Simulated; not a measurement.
## Notes on a calculation: EuGa4 (BaAl4-type structure)

**The experiment.** The Crystallography Open Database holds a cell as deposited of tetragonal EuGa4 (space group I4/mmm), temperature not stated (1965): a, c = 4.420, 10.720 Å, 20.94 Å³/atom.

Computed with an electronic-structure code (plane waves, PAW, 420 eV cutoff): PBE+U (U_eff = 6 eV on Eu 4f), scalar-relativistic, collinear spin, 8×8×8 k-mesh, Gaussian smearing of 0.05 eV; PAW files: the program's generated set soft_2.

The start was a prototype's sites filled with these elements; the Crystallography Open Database holds the compound in this structure.

Starting cell, 1 % over the database's volume:

```
Eu Ga
1.0
    -2.20978    2.20978    5.41469
     2.20978   -2.20978    5.41469
     2.20978    2.20978   -5.41469
Eu Ga
1 4
Direct
  0.00000 0.00000 0.00000
  0.75000 0.25000 0.50000
  0.25000 0.75000 0.50000
  0.38000 0.38000 0.00000
  0.62000 0.62000 0.00000
```

Moments typed, the run going on from the state of an earlier one (μB, in the order of the atoms): 7.0, 0.0, 0.0, 0.0, 0.0.

The runs in order:

| run | level | k-mesh | kind | V (Å³/atom) | P (GPa) | E − E(final) (meV/atom) | gap on the mesh (eV) | largest moment (μB) |
| --- | --- | --- | --- | --- | --- | --- | --- | --- |
| 1 | PBE+U | 6×6×6 | fixed cell | 21.15 | 0.4 | – | metal | 6.95 |
| 2 | PBE+U | 6×6×6 | shape and atoms relaxed, volume fixed | 21.15 | 0.3 | – | metal | 6.95 |
| 3 | PBE+U | 6×6×6 | shape and atoms relaxed, volume fixed | 21.24 | 0.1 | – | metal | 6.95 |
| 4 | PBE+U | 8×8×8 | shape and atoms relaxed, volume fixed | 21.24 | 0.0 | 0.0 | metal | 6.95 |
| 5 | PBE+U | 8×8×8 | shape and atoms relaxed, volume fixed | 21.32 | -0.2 | 0.0 | metal | 6.95 |
| 6 | PBE+U | 8×8×8 | shape and atoms relaxed, volume fixed | 21.26 | 0.0 | 0.0 | metal | 6.95 |

The cell is relaxed to zero pressure at this level.

The final structure (symmetry read at 0.01 Å). Symmetry: I4/mmm, No. 139, tetragonal system. Conventional cell: a = 4.441 Å, b = 4.441 Å, c = 10.778 Å, α = 90.00°, β = 90.00°, γ = 90.00°. Eu (site symmetry 4/mmm) is surrounded by 16 Ga at 3.38 to 3.49 Å. Ga (site symmetry -4m2) has 4 Ga at 2.64 Å as nearest neighbours. Around Ga (site symmetry 4mm) lie 5 Ga at 2.52 to 2.64 Å. (Neighbours are counted to 15 % beyond the shortest distance.)

```tsv
atom	site	symmetry	x	y	z
Eu	2a	4/mmm	0.0000	0.0000	0.0000
Ga	4d	-4m2	0.0000	0.5000	0.2500
Ga	4e	4mm	0.0000	0.0000	0.3832
```

- Of 4 converged starts of the open shells, 4 reached the lowest state found.
- Among 3 magnetic starts the lowest energy, to 0.5 meV/atom, came from: ferromagnetic; small parallel starting moments. The next state (no spin polarisation) lies 1918.6 meV/atom higher.
- At the final geometry the gap, band path included, is zero (metallic) and the site spin moments are Eu 6.95 μB.
- The equation of state gives B0 = 50 GPa.
- The runs in the table took roughly 8 core-minutes.

**Comparison.** The computed cell (4.441, 10.778 Å, 21.26 Å³/atom) differs from the database's by +1.5 % in volume, about +0.5 % in length. PBE tends to overestimate volumes, and a Hubbard U, which takes the open shell out of the bonding, usually adds to that.

Spin–orbit coupling, which matters for such heavy elements, is left out. The run wasn't fully tested for a lower electronic state. Site moments are of spin, integrated over atomic spheres. No antiparallel order was tried.
